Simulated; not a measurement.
**ZnCrF6 (element-swapped structure): how the settings move a relaxation**

Question: which choices in the input matter for ZnCrF6 (element-swapped structure)?

Method: reference: DFT r2SCAN, plane waves, PAW, scalar-relativistic, no spin polarisation.

## Step 1: The structure to begin with

Symmetry: R-3, No. 148, trigonal system. The conventional cell has a = 4.951 Å, b = 4.951 Å, c = 13.692 Å, α = 90.00°, β = 90.00°, γ = 120.00°. F (site symmetry 1) is surrounded by 1 Cr at 1.85 Å and 1 Zn at 2.07 Å. Cr (site symmetry -3) has 6 F at 1.85 Å as nearest neighbours. Zn (site symmetry -3) is surrounded by 6 F at 2.07 Å.

Coordinates:

```
F Cr Zn
1.0
     2.47542    4.28755    0.00000
    -2.47542    4.28755    0.00000
     0.00000   -2.85837    4.56411
F Cr Zn
6 1 1
Direct
  0.24400 0.62400 0.77500
  0.90700 0.24400 0.77500
  0.62400 0.90700 0.77500
  0.75600 0.37600 0.22500
  0.09300 0.75600 0.22500
  0.37600 0.09300 0.22500
  0.00000 0.00000 0.00000
  0.50000 0.50000 0.50000
```

## Step 2: Reference

Input file input.yaml:

```yaml
crystal:
  lattice:
    - [2.47542197, 4.28755072, 0.0]
    - [-2.47542197, 4.28755072, 0.0]
    - [0.0, -2.85836782, 4.56410827]
  atoms:
    - { symbol: F, position: [0.244, 0.624, 0.775] }
    - { symbol: F, position: [0.907, 0.244, 0.775] }
    - { symbol: F, position: [0.624, 0.907, 0.775] }
    - { symbol: F, position: [0.756, 0.376, 0.225] }
    - { symbol: F, position: [0.093, 0.756, 0.225] }
    - { symbol: F, position: [0.376, 0.093, 0.225] }
    - { symbol: Cr, position: [0.0, 0.0, 0.0] }
    - { symbol: Zn, position: [0.5, 0.5, 0.5] }
  symmetry: { tolerance: 0.0003 }
kpoints:
  mp_grid: { grid: [5, 5, 5], shift: [0, 0, 0] }
magnetization:
  spin_polarized: false
scf:
  occupations: { method: fermi_dirac }
hamiltonian:
  pseudopotentials: { kind: paw }
  xc: r2scan
basis:
  ecutwfc: 500
output:
  forces: true
  stress: true
  eigenvalues: true
relax:
  max_steps: 40
  cell: {}
```

Started as:

```sh
dft run input.yaml --threads 1 --pin off --max-ram 2560MiB --backend cpu --events-out ev --progress --plain --runs-dir out
```

The program printed, cut to the lines that bear on the results:

```text
Warning: crystal.lattice misses the space group found at crystal.symmetry.tolerance 3.0e-4 in a digit that the deck types, which is why this is a warning: making the lattice exact moves one of its numbers by a whole unit of that number's last typed decimal, or more. The operation that it [...]
Warning: RAYON_NUM_THREADS=1 ignored (pool sized by the plan → 1); use --threads N
[...]
Pseudopotentials: kind: paw
Pseudopotential: F, paw, valence charge 7, recommended cutoff 500 eV (meta_gga), F.paw
Pseudopotential: Cr, paw, valence charge 14, recommended cutoff 500 eV (meta_gga), Cr.paw
Pseudopotential: Zn, paw, valence charge 12, recommended cutoff 500 eV (meta_gga), Zn.paw
Functional definition: r2SCAN
[...]
Crystal: 8 atoms, lattice volume = 96.882 Å³
Basis set: ecut = 500 eV, 2471 PW (Γ), exchange–correlation on 160×160×160 points (64 copies of the dense FFT grid, shifted against one another)
Bands: 42, of which v1, the nominal top of the filled ones, is band 34 counted from 1 (33 counted from 0)
Symmetry: 6 space group operations
Space group: R-3 (ITA 148), of the structure as read, at distance tolerance 1.4e-3 Å
k-points: 23 of 125
[...]
SCF iter   1: F=—  HF=-11569.498761 eV  |F-HF|=—  |Δ(HF+E_count)|=         —  Δρ=2.63e-2  dr2=7.36e-1  dr2_τ=2.62e-1  ethr=1.77e-3  ⟨swp⟩=6.1  Hψ=3939  notcnv=0
[...]
relax step   1: F+E_penalty+E_count = -11569.44826860 eV  Δ(F+E_penalty+E_count) = +0.000e0 eV  max|allowed force component| = 5.134e-1 eV/Å  Δτ_max = 0.0000 Å  P = -6.221 GPa  Ω = 96.882 Å³  (10 SCF iters, dr2 threshold 1.00e-7 eV, accepted)
[...]
  atom   2  F     -0.00137097     0.00090452    -0.00120430
  atom   3  F     -0.00009785    -0.00163956    -0.00120430
  atom   4  F     -0.00146883    -0.00073504     0.00120430
  atom   5  F      0.00137097    -0.00090452     0.00120430
  atom   6  F      0.00009785     0.00163956     0.00120430
  atom   7  Cr     0.00000000     0.00000000     0.00000000
  atom   8  Zn    -0.00000000     0.00000000     0.00000000
[...]
--- Stress (GPa, compression-positive) ---
        0.022210      -0.000003      -0.000000
        0.000003       0.022210      -0.000000
        0.000000      -0.000000       0.035844
  P = ⅓ Tr σ = 0.0268 GPa (0.268 kbar)
--- Band table (eV; the first three rows and the last of 23) ---
[...]
--- Relaxed structure (6 steps of the walk, 6 accepted, 1 SCFs on fresh bases) ---
  F+E_penalty+E_count = -11569.63219198 eV   max|allowed force component| = 1.640e-3 eV/Å   (the final SCF, on the basis selected at the relaxed cell)
  cell:  # Å, volume = 94.6702 Å³
    - [2.47948036318838, 4.294585965411594, 3.167857453607673e-7]
    - [-2.47948036318838, 4.294585965411594, 3.1678574530250595e-7]
    - [5.4628104534836774e-17, -2.863057638177431, 4.44530010744514]
  atoms:
    - { symbol: F, position: [0.23457874527557163, 0.6375059107585883, 0.7626910569643344] }
    - { symbol: F, position: [0.8906064009301745, 0.23457874527557177, 0.7626910569643344] }
    - { symbol: F, position: [0.6375059107585883, 0.8906064009301746, 0.7626910569643344] }
    - { symbol: F, position: [0.7654212547244283, 0.3624940892414116, 0.23730894303566571] }
    - { symbol: F, position: [0.10939359906982565, 0.7654212547244283, 0.23730894303566555] }
    - { symbol: F, position: [0.3624940892414117, 0.10939359906982556, 0.23730894303566555] }
    - { symbol: Cr, position: [1.6029678610145086e-19, 1.60296786101451e-19, 1.8929733775104836e-19] }
    - { symbol: Zn, position: [0.5, 0.5, 0.49999999999999994] }
```

Run time: 1.7 min. Hardware: 1 thread of Arm Neoverse V2, shared host; peak memory 0.72 GiB.

## Step 3: Changed: hubbard.sites [{species: Cr, l: d, u_eff: 3.0}], hubbard.double_counting fll

Edit input.yaml of step 2 so:

```diff
@@ -24,2 +24,3 @@
   xc: r2scan
+  hubbard: { sites: [{ species: Cr, l: d, u_eff: 3.0 }], double_counting: fll }
 basis:
```

Started as:

```sh
dft run input.yaml --threads 1 --pin off --max-ram 2560MiB --backend cpu --events-out ev --progress --plain --runs-dir out
```

The program printed, cut to the lines that bear on the results:

```text
Warning: crystal.lattice misses the space group found at crystal.symmetry.tolerance 3.0e-4 in a digit that the deck types, which is why this is a warning: making the lattice exact moves one of its numbers by a whole unit of that number's last typed decimal, or more. The operation that it [...]
Warning: RAYON_NUM_THREADS=1 ignored (pool sized by the plan → 1); use --threads N
F: projections on atomic orbitals take those of the free atom [He] 2s2 2p5, of charge +0.00 (hamiltonian.pseudopotentials.projection_atoms); the dataset's partial waves leave at most 1.6e-8 of an orbital's norm unspanned inside its sphere
Cr: projections on atomic orbitals take those of the free atom [Ne] 3s2 3p6 3d5 4s1, of charge +0.00 (hamiltonian.pseudopotentials.projection_atoms); the dataset's partial waves leave at most 7.0e-7 of an orbital's norm unspanned inside its sphere
[...]
--- Band table (eV; the first three rows and the last of 23) ---
[...]
Occupation matrices written to <dir>
--- Relaxed structure (6 steps of the walk, 6 accepted, 1 SCFs on fresh bases) ---
  F+E_penalty+E_count = -11566.38595559 eV   max|allowed force component| = 1.299e-3 eV/Å   (the final SCF, on the basis selected at the relaxed cell)
  cell:  # Å, volume = 94.7356 Å³
    - [2.481398624462036, 4.297908491399759, 3.170308280954564e-7]
    - [-2.481398624462036, 4.297908491399759, 3.170308280374714e-7]
    - [5.755340276946288e-17, -2.8652726552224013, 4.441497809981761]
  atoms:
    - { symbol: F, position: [0.23470024180005988, 0.6360950311457862, 0.762176867342734] }
    - { symbol: F, position: [0.8913815943968881, 0.23470024180005966, 0.7621768673427339] }
    - { symbol: F, position: [0.6360950311457862, 0.8913815943968881, 0.7621768673427342] }
    - { symbol: F, position: [0.7652997581999401, 0.36390496885421375, 0.23782313265726626] }
    - { symbol: F, position: [0.10861840560311213, 0.7652997581999403, 0.23782313265726623] }
    - { symbol: F, position: [0.3639049688542139, 0.10861840560311219, 0.23782313265726623] }
    - { symbol: Cr, position: [-7.900892507313022e-20, 8.588497255418061e-21, -2.858018915400885e-19] }
    - { symbol: Zn, position: [0.5, 0.5, 0.5] }
```

Run time: 2.4 min. Hardware: 1 thread of Arm Neoverse V2, shared host; peak memory 0.79 GiB.

Changing the Hubbard U moves the energy by +405.8 meV/atom, and the final volume goes from 94.67 to 94.74 Å³. The U term adds an energy of its own, so the shift says nothing about which run is better. Cost: 87 SCF cycles against 62, 2.4 min against 1.7 min.

## Step 4: Variant: xc rpbe

Edit input.yaml of step 2 so:

```diff
@@ -23,3 +23,3 @@
   pseudopotentials: { kind: paw }
-  xc: r2scan
+  xc: rpbe
 basis:
```

Started as:

```sh
dft run input.yaml --threads 1 --pin off --max-ram 2560MiB --backend cpu --events-out ev --progress --plain --runs-dir out
```

The program printed, cut to the lines that bear on the results:

```text
Warning: crystal.lattice misses the space group found at crystal.symmetry.tolerance 3.0e-4 in a digit that the deck types, which is why this is a warning: making the lattice exact moves one of its numbers by a whole unit of that number's last typed decimal, or more. The operation that it [...]
Warning: RAYON_NUM_THREADS=1 ignored (pool sized by the plan → 1); use --threads N
[...]
[... 1 set-up line as earlier in the session ...]
Pseudopotential: F, paw, valence charge 7, recommended cutoff 420 eV (normal), F.paw
Pseudopotential: Cr, paw, valence charge 14, recommended cutoff 420 eV (normal), Cr.paw
Pseudopotential: Zn, paw, valence charge 12, recommended cutoff 420 eV (normal), Zn.paw
Functional definition: RPBE
[...]
Crystal: 8 atoms, lattice volume = 96.882 Å³
Basis set: ecut = 500 eV, 2471 PW (Γ), exchange–correlation on 80×80×80 points (8 copies of the dense FFT grid, shifted against one another)
Bands: 42, of which v1, the nominal top of the filled ones, is band 34 counted from 1 (33 counted from 0)
[... 1 set-up line as earlier in the session ...]
[...]
--- Relaxed structure (8 steps of the walk, 8 accepted, 2 SCFs on fresh bases) ---
  F+E_penalty+E_count = -11571.25130078 eV   max|allowed force component| = 7.059e-4 eV/Å   (the final SCF, on the basis selected at the relaxed cell)
  cell:  # Å, volume = 113.5024 Å³
    - [2.6867200428851508, 4.653535619990701, 3.4326329987743965e-7]
    - [-2.6867200428851508, 4.653535619990701, 3.432632998216115e-7]
    - [7.168422021294933e-17, -3.1023574148158097, 4.539098903379672]
  atoms:
    - { symbol: F, position: [0.23381117047066274, 0.6845288164456899, 0.7641149878510395] }
    - { symbol: F, position: [0.845775000934687, 0.23381117047066274, 0.7641149878510396] }
    - { symbol: F, position: [0.68452881644569, 0.8457750009346873, 0.7641149878510396] }
    - { symbol: F, position: [0.7661888295293374, 0.31547118355431025, 0.23588501214896054] }
    - { symbol: F, position: [0.15422499906531317, 0.7661888295293374, 0.23588501214896057] }
    - { symbol: F, position: [0.3154711835543103, 0.15422499906531317, 0.2358850121489606] }
    - { symbol: Cr, position: [5.09314830517994e-19, -1.0236400602316024e-18, 3.7414070004398383e-19] }
    - { symbol: Zn, position: [0.5000000000000001, 0.5000000000000001, 0.5000000000000001] }
```

Wall time 76 s (1 thread of Arm Neoverse V2, shared host); peak memory 0.48 GiB.

Total energies don't compare across a change of functional; the final volume goes from 94.67 to 113.50 Å³.

## Step 5: Changing settings: pseudopotentials.source jth, dispersion d3bjatm

Edit input.yaml of step 2 so:

```diff
@@ -22,4 +22,5 @@
 hamiltonian:
-  pseudopotentials: { kind: paw }
+  pseudopotentials: { kind: paw, source: jth }
   xc: r2scan
+  dispersion: d3bjatm
 basis:
```

Started as:

```sh
dft run input.yaml --threads 1 --pin off --max-ram 2560MiB --backend cpu --events-out ev --progress --plain --runs-dir out
```

The program printed, cut to the lines that bear on the results:

```text
Warning: crystal.lattice misses the space group found at crystal.symmetry.tolerance 3.0e-4 in a digit that the deck types, which is why this is a warning: making the lattice exact moves one of its numbers by a whole unit of that number's last typed decimal, or more. The operation that it [...]
Warning: basis.ecutwfc = 500 eV is below the records' recommended 1500 eV, and the density's cutoff is lower with it unless basis.ecutrho_ratio is high enough to keep the records' density cutoff: compare with a run at a higher cutoff
Warning: <dir> the checks of this F dataset prove no rule for summing its radial tables, as where they were carried onto another mesh than they were made on, and Gregory's rule is taken, under which a leading mesh point left out moves its sums only by what lay on the interval it spanned. [...]
Warning: <dir> the checks of this Cr dataset prove no rule for summing its radial tables, as where they were carried onto another mesh than they were made on, and Gregory's rule is taken, under which a leading mesh point left out moves its sums only by what lay on the interval it spanned. [...]
Warning: <dir> the checks of this Zn dataset prove no rule for summing its radial tables, as where they were carried onto another mesh than they were made on, and Gregory's rule is taken, under which a leading mesh point left out moves its sums only by what lay on the interval it spanned. [...]
Warning: RAYON_NUM_THREADS=1 ignored (pool sized by the plan → 1); use --threads N
[...]
[... 1 set-up line as earlier in the session ...]
Pseudopotential: F, paw, valence charge 7, recommended cutoff 1500 eV (normal), F.paw
[...]
WARN: dispersion: an atom stands within reach of a switch of its C6 between two reference coordination numbers of its element: through that C6 alone, e_disp changes by 0.025 eV or more while the distances to its neighbours run over a stretch of 0.05 Å that contains this geometry (sites [...]
--- Forces (eV/Å), atoms counted from 1 ---
  atom   1  F      0.00009959     0.00001844    -0.00013435
  atom   2  F     -0.00006577     0.00007703    -0.00013435
  atom   3  F     -0.00003382    -0.00009547    -0.00013435
  atom   4  F     -0.00009959    -0.00001844     0.00013435
  atom   5  F      0.00006577    -0.00007703     0.00013435
  atom   6  F      0.00003382     0.00009547     0.00013435
  atom   7  Cr     0.00000000     0.00000000     0.00000000
  atom   8  Zn    -0.00000000     0.00000000     0.00000000
[...]
--- Stress (GPa, compression-positive) ---
        0.015742       0.000001       0.000000
       -0.000001       0.015742       0.000000
       -0.000000       0.000000      -0.048958
  P = ⅓ Tr σ = -0.0058 GPa (-0.058 kbar)
--- Band table (eV; the first three rows and the last of 23) ---
[...]
--- Relaxed structure (11 steps of the walk, 11 accepted, 6 SCFs on fresh bases) ---
  F+E_penalty+E_count = -11567.25756346 eV   max|allowed force component| = 1.344e-4 eV/Å   (the final SCF, on the basis selected at the relaxed cell)
  cell:  # Å, volume = 97.3001 Å³
    - [2.507994884562715, 4.343974565185452, 3.2042884496086693e-7]
    - [-2.507994884562715, 4.343974565185452, 3.204288449025443e-7]
    - [5.886582409554837e-17, -2.8959833728494435, 4.465492074724365]
  atoms:
    - { symbol: F, position: [0.23573309755051455, 0.6439333115517308, 0.7623091086456687] }
    - { symbol: F, position: [0.8826426995434233, 0.23573309755051436, 0.7623091086456685] }
    - { symbol: F, position: [0.6439333115517307, 0.8826426995434236, 0.7623091086456686] }
    - { symbol: F, position: [0.7642669024494859, 0.3560666884482694, 0.2376908913543318] }
    - { symbol: F, position: [0.11735730045657684, 0.7642669024494859, 0.23769089135433166] }
    - { symbol: F, position: [0.3560666884482695, 0.1173573004565768, 0.23769089135433177] }
    - { symbol: Cr, position: [-3.6201036631818264e-20, -3.688539149375988e-20, -6.606848527672865e-20] }
    - { symbol: Zn, position: [0.5000000000000001, 0.5000000000000001, 0.5000000000000001] }
```

Run time: 4.8 min. Hardware: 1 thread of Arm Neoverse V2, shared host; peak memory 0.86 GiB.

Total energies don't compare across a change of potentials; the final volume goes from 94.67 to 97.30 Å³. The dispersion term changed too. The cutoff is far under what these potentials recommend, so these values carry a basis error that can be large. Cost: 147 SCF cycles against 62, 4.8 min against 1.7 min.

## Step 6: Changing settings: mp_grid.shift [0.5, 0.5, 0.5]

Edit input.yaml of step 2 so:

```diff
@@ -16,3 +16,3 @@
 kpoints:
-  mp_grid: { grid: [5, 5, 5], shift: [0, 0, 0] }
+  mp_grid: { grid: [5, 5, 5], shift: [0.5, 0.5, 0.5] }
 magnetization:
```

Started as:

```sh
dft run input.yaml --threads 1 --pin off --max-ram 2560MiB --backend cpu --events-out ev --progress --plain --runs-dir out
```

The program printed, cut to the lines that bear on the results:

```text
Warning: crystal.lattice misses the space group found at crystal.symmetry.tolerance 3.0e-4 in a digit that the deck types, which is why this is a warning: making the lattice exact moves one of its numbers by a whole unit of that number's last typed decimal, or more. The operation that it [...]
Warning: crystal.symmetry: narrowed to the stabiliser of the k-point mesh — unitary ops 6 → 2; excluded 4 operations that carry a point of the 5×5×5 mesh (shift [0.5, 0.5, 0.5]) off the mesh (the run samples exactly the mesh kpoints.mp_grid names, as under crystal.symmetry.detect: false, [...]
Warning: RAYON_NUM_THREADS=1 ignored (pool sized by the plan → 1); use --threads N
[...]
[... 5 set-up lines as earlier in the session ...]
[...]
Crystal: 8 atoms, lattice volume = 96.882 Å³
[...]
        0.000089       0.022272      -0.000161
        0.000039      -0.000160       0.036289
  P = ⅓ Tr σ = 0.0271 GPa (0.271 kbar)
--- Band table (eV; the first three rows and the last of 63) ---
[...]
--- Relaxed structure (6 steps of the walk, 6 accepted, 1 SCFs on fresh bases) ---
  F+E_penalty+E_count = -11569.63219003 eV   max|allowed force component| = 1.632e-3 eV/Å   (the final SCF, on the basis selected at the relaxed cell)
  cell:  # Å, volume = 94.6668 Å³
    - [2.4794143823498955, 4.294488809119204, 4.142393846335664e-6]
    - [-2.479437899888652, 4.2945023869763554, 6.578442899869843e-6]
    - [5.593422125369615e-6, -2.8629920243078377, 4.445328388096624]
  atoms:
    - { symbol: F, position: [0.23457902497998395, 0.6374911425108301, 0.7626923831385395] }
    - { symbol: F, position: [0.890620401022074, 0.23457542597819525, 0.7626893927197187] }
    - { symbol: F, position: [0.6374916621478834, 0.8906211600364583, 0.7626936379767111] }
    - { symbol: F, position: [0.7654209750200158, 0.36250885748917, 0.23730761686146054] }
    - { symbol: F, position: [0.10937959897792585, 0.7654245740218046, 0.23731060728028122] }
    - { symbol: F, position: [0.36250833785211634, 0.10937883996354192, 0.2373063620232887] }
    - { symbol: Cr, position: [-7.456349254498757e-20, -3.07647813807134e-20, -9.576218656668804e-20] }
    - { symbol: Zn, position: [0.4999999999999999, 0.5, 0.4999999999999999] }
```

Run time: 3.8 min. Hardware: 1 thread of Arm Neoverse V2, shared host; peak memory 0.81 GiB.

Changing the k-point mesh hardly moves the energy: 0.0 meV/atom. Cost: 63 SCF cycles against 62, 3.8 min against 1.7 min.

## Step 7: Side by side

| run | ending | energy change | pressure (GPa) | gap (eV) | force (eV/Å) | cycles | time |
| --- | --- | --- | --- | --- | --- | --- | --- |
| reference | converged | 0 | 0.0 | 0.00 | 0.00 | 62 | 1.7 min |
| 1: hubbard.sites [{species: Cr, l: d, u_eff: 3.0}], hubbard.double_counting fll | converged | +405.8 meV/atom (U changed: no physical gain or loss) | 0.0 | 0.00 | 0.00 | 87 | 2.4 min |
| 2: xc rpbe | converged | not comparable | 0.0 | 0.00 | 0.00 | 89 | 76 s |
| 3: pseudopotentials.source jth, dispersion d3bjatm | converged | not comparable | 0.0 | 0.00 | 0.00 | 147 | 4.8 min |
| 4: mp_grid.shift [0.5, 0.5, 0.5] | converged | 0.0 meV/atom | 0.0 | 0.00 | 0.00 | 63 | 3.8 min |

**Reading.** «mp_grid.shift [0.5, 0.5, 0.5]» leaves the energy as it was. Run 3 ran under the cutoff that the potentials recommend, as the log warns, so basis error is mixed into its values, and swamps them where the cutoff is far short. A changed U is a change of model: its shifts are not errors of convergence. Of the variants the dearest is «pseudopotentials.source jth, dispersion d3bjatm» (4.8 min), the cheapest «xc rpbe» (76 s), on a shared host. The reference has no spin polarisation; with Cr present, a magnetic state may lie lower.
